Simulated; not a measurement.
# Cu started on a C site in 4H-SiC, 96 atoms, charge 0

Theory: DFT, PBEsol, PAW, plane waves.

Command:

```sh
dft run in.yaml --threads 8 --pin off --max-ram 118750MiB --runs-dir r --events-out ev --progress --plain --backend cuda --devices 0, --max-vram 170GiB
```

The input less its lattice and atoms (starting moments on atoms near the defect: 1 μB in all):

```yaml
crystal:
  symmetry: { detect: false }
kpoints:
  mp_grid: { grid: [1, 1, 1], shift: [0.25, 0.25, 0.25] }
hamiltonian:
  xc: pbesol
magnetization:
  spin_polarized: true
scf:
  occupations: { method: fermi_dirac, width: 0.01 }
relax:
  f_tol: 0.03
  max_steps: 80
  escape_saddle: false
  adjacent_minimum: "off"
output:
  forces: true
  eigenvalues: true
  populations: true
```

Start:

```
Si C Cu
1.0
     9.23420    0.00000    0.00000
     0.00000   10.66274    0.00000
     0.00000    0.00000   10.07595
Si C Cu
48 47 1
Cartesian
  9.2179 0.0156 5.0685
  3.0424 10.6603 5.0277
  1.5266 2.6484 5.0681
  9.2262 5.3463 5.0358
  6.1513 0.0493 5.0238
  4.6280 2.6557 5.0526
  3.1016 5.3201 5.0416
  1.5365 7.9952 5.0396
  7.7213 2.6874 5.0471
  6.1415 5.3187 5.0336
  4.6143 8.0166 5.0272
  7.6612 7.9895 5.0522
  9.1934 1.7845 2.5127
  3.0609 1.7886 2.5294
  1.5766 4.4250 2.5345
  9.2220 7.1051 2.5156
  6.1821 1.7919 2.4932
  4.6186 4.4323 2.5142
  3.0494 7.1130 2.5172
  1.5384 9.7596 2.5335
  7.7247 4.4098 2.5279
  6.2087 7.1246 2.5343
  4.6507 9.7662 2.5228
  7.7000 9.8060 2.5264
  1.5614 0.8906 7.5789
  9.2143 3.5391 7.5689
  4.6178 0.9215 7.5452
  3.0934 3.5588 7.5786
  1.5284 6.2298 7.5319
  9.2129 8.8580 7.5416
  7.6870 0.9205 7.5282
  6.1449 3.5450 7.5340
  4.6350 6.2518 7.5598
  3.0563 8.9423 7.5468
  7.7009 6.2175 7.5739
  6.1601 8.8733 7.5365
  9.2330 0.0179 10.0470
  3.0675 0.0142 0.0048
  1.5547 2.6904 0.0098
  0.0157 5.3075 0.0089
  6.1466 10.6622 0.0017
  4.5829 2.6890 10.0509
  3.0839 5.3231 10.0654
  1.5236 7.9728 10.0691
  7.6758 2.7140 10.0752
  6.1555 5.3112 10.0578
  4.6060 7.9648 0.0282
  7.6579 7.9803 10.0567
  0.0041 0.0496 1.8823
  3.1024 0.0003 1.8743
  1.5585 2.6401 1.9028
  0.0093 5.3300 1.8538
  6.1246 0.0199 1.8761
  4.6134 2.6618 1.8941
  3.1123 5.3348 1.8873
  1.5853 8.0353 1.8868
  7.7217 2.6900 1.8825
  6.1669 5.3275 1.8569
  4.5814 7.9700 1.8924
  7.7098 7.9975 1.8845
  0.0197 10.6387 6.9329
  3.0974 10.6558 6.9210
  1.5445 2.6332 6.9331
  9.2191 5.3431 6.9172
  6.1452 0.0007 6.9351
  4.6270 2.6753 6.9337
  3.0732 5.2872 6.9122
  1.5024 8.0159 6.9189
  7.7004 2.6908 6.9131
  6.1777 5.3333 6.9383
  4.6124 7.9885 6.9127
  7.6867 7.9930 6.9287
  0.0029 1.7145 4.4644
  3.0712 1.7701 4.4075
  1.4877 4.4129 4.3862
  9.2100 7.0683 4.3952
  6.1460 1.8022 4.3806
  3.0775 7.1477 4.4455
  1.5453 9.7812 4.4267
  7.6791 4.4228 4.4168
  6.1661 7.1128 4.4096
  4.5953 9.7624 4.4246
  7.7090 9.7434 4.4247
  1.5002 0.8939 9.4678
  9.2117 3.5566 9.4435
  4.5969 0.8853 9.4425
  3.0650 3.5303 9.4639
  1.5459 6.2421 9.4699
  9.2224 8.8811 9.4347
  7.6843 0.9233 9.4697
  6.1354 3.5622 9.4535
  4.6037 6.2024 9.4561
  3.0983 8.8830 9.4893
  7.7030 6.1972 9.4352
  6.1554 8.8846 9.4595
  4.6249 4.4713 4.4203
```

Steps:

```tsv
step	energy less the first (eV)	largest force component (eV/Å)
start	0.000	7.405
1	-4.043	1.991
2	-4.644	0.256
3	-4.655	0.051
4	-4.655	0.018
```

End:

```
Si C Cu
1.0
     9.23420    0.00000    0.00000
     0.00000   10.66274    0.00000
     0.00000    0.00000   10.07595
Si C Cu
48 47 1
Direct
  0.99996 0.00220 0.50023
  0.33137 0.99616 0.50015
  0.16707 0.25024 0.49968
  0.99997 0.50044 0.50020
  0.66827 0.99652 0.50016
  0.49969 0.22783 0.50849
  0.31369 0.51102 0.50833
  0.16355 0.75230 0.50024
  0.83270 0.25028 0.49967
  0.68612 0.51101 0.50825
  0.49993 0.74963 0.49977
  0.83627 0.75262 0.50030
  0.99978 0.16736 0.25043
  0.33337 0.16598 0.24952
  0.16666 0.41728 0.24951
  0.99976 0.66671 0.24992
  0.66615 0.16614 0.24952
  0.49970 0.41698 0.22589
  0.33237 0.66697 0.24943
  0.16576 0.91689 0.25026
  0.83280 0.41724 0.24955
  0.66717 0.66703 0.24948
  0.49975 0.91633 0.25019
  0.83378 0.91701 0.25027
  0.16662 0.08354 0.75026
  0.99975 0.33354 0.75007
  0.49972 0.07960 0.75220
  0.33251 0.33313 0.74969
  0.16357 0.58512 0.75217
  0.99977 0.83481 0.75070
  0.83284 0.08354 0.75024
  0.66692 0.33315 0.74974
  0.49975 0.58399 0.74996
  0.33267 0.83271 0.75049
  0.83593 0.58516 0.75237
  0.66679 0.83275 0.75050
  0.99974 0.00086 0.00023
  0.33267 0.99898 0.00061
  0.16662 0.25024 0.00020
  0.99969 0.50034 0.00090
  0.66673 0.99904 0.00063
  0.49970 0.24789 0.99597
  0.33111 0.50128 0.99584
  0.16560 0.75071 0.00056
  0.83279 0.25022 0.00020
  0.66817 0.50123 0.99607
  0.49971 0.74970 0.00027
  0.83386 0.75076 0.00064
  0.99982 0.00089 0.18747
  0.33286 0.99929 0.18761
  0.16691 0.25034 0.18786
  0.99976 0.50004 0.18756
  0.66675 0.99936 0.18765
  0.49985 0.24637 0.18194
  0.32952 0.50221 0.18160
  0.16595 0.75061 0.18748
  0.83274 0.25032 0.18784
  0.67004 0.50216 0.18188
  0.49980 0.74961 0.18781
  0.83372 0.75068 0.18754
  0.99969 0.00107 0.68768
  0.33247 0.99891 0.68755
  0.16643 0.25013 0.68696
  0.99977 0.50010 0.68740
  0.66687 0.99894 0.68755
  0.49964 0.24633 0.69314
  0.33003 0.50178 0.69297
  0.16544 0.75079 0.68759
  0.83289 0.25017 0.68697
  0.66949 0.50183 0.69312
  0.49969 0.74992 0.68706
  0.83394 0.75079 0.68766
  0.99984 0.16812 0.43815
  0.32973 0.16077 0.43752
  0.16286 0.41673 0.43735
  0.99993 0.66629 0.43801
  0.66982 0.16129 0.43751
  0.32970 0.67194 0.43748
  0.16379 0.91690 0.43803
  0.83723 0.41658 0.43735
  0.67023 0.67228 0.43754
  0.49988 0.91587 0.43821
  0.83592 0.91734 0.43801
  0.16677 0.08362 0.93824
  0.99969 0.33354 0.93824
  0.49969 0.08020 0.93838
  0.33278 0.33333 0.93719
  0.16386 0.58496 0.93806
  0.99974 0.83461 0.93828
  0.83268 0.08362 0.93824
  0.66663 0.33332 0.93724
  0.49972 0.58371 0.93720
  0.33281 0.83264 0.93827
  0.83549 0.58496 0.93837
  0.66664 0.83269 0.93832
  0.49985 0.41543 0.43777
```

The run converged.

Time: 5.4 s of wall time on one NVIDIA GB200 with 8 processor threads, on a host shared with other runs; peak host memory 2 GiB.

(1) How much energy did the relaxation gain, and which atom moved most?

The moment started at 1 μB and ended at 3.0 μB; no other spin state is shown. The one k point has no symmetry partners, which can distort the end along one axis.

## Answers

(1) 4.66 eV in 4 steps, from a start with small random displacements; atom 7 (Si) moved 0.25 Å, the median atom 0.04 Å (drift of the whole cell removed).
